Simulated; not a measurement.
# Two states of NiF₂

```yaml
crystal:
  lattice:
    - [4.72330, 0.00000, 0.00000]
    - [0.00000, 4.72330, 0.00000]
    - [0.00000, 0.00000, 3.10487]
  atoms:
    - { symbol: Ni, position: [0.00000, 0.00000, 0.00000] }
    - { symbol: Ni, position: [0.50000, 0.50000, 0.50000] }
    - { symbol: F, position: [0.30400, 0.30400, 0.00000] }
    - { symbol: F, position: [0.69600, 0.69600, 0.00000] }
    - { symbol: F, position: [0.80400, 0.19600, 0.50000] }
    - { symbol: F, position: [0.19600, 0.80400, 0.50000] }
```

Single point with PBE. Cutoff 420 eV, PAW datasets, 4×4×6 (shifted by 0.5, 0.5, 0 steps) k mesh, fermi-dirac filling (width 0.1 eV).

State A: Ni1 up, Ni2 down (collinear spin). State B: Ni1 up, Ni2 up (collinear spin).

Question: Compare the two self-consistent states.

Answer: State A is lower by 19.8 meV an atom at zero smearing.

| state | free energy (meV/atom) | largest moment in a small sphere (μB) | net moment (μB/cell) | gap on mesh (eV) | pressure (GPa) | largest force (eV/Å) |
| --- | --- | --- | --- | --- | --- | --- |
| A | 0.0 | 1.61 | 0.00 | 1.43 | -0.4 | 0.03 |
| B | 19.6 | 1.68 | 4.00 | 0.92 | 0.2 | 0.01 |

Origin: a known structure type with other elements, at an estimated volume, so it need not be a known compound. Caveats: gaps of Fe, Co and Ni magnets come out low on these datasets; an odd or shifted mesh can miss the band edges, so this level's true gap may be smaller.

Of two timed runs behind this (inputs of 6 atoms), the shorter took 67 s of wall time and the longer 79 s, on one thread (processor not recorded). The program was a development build.
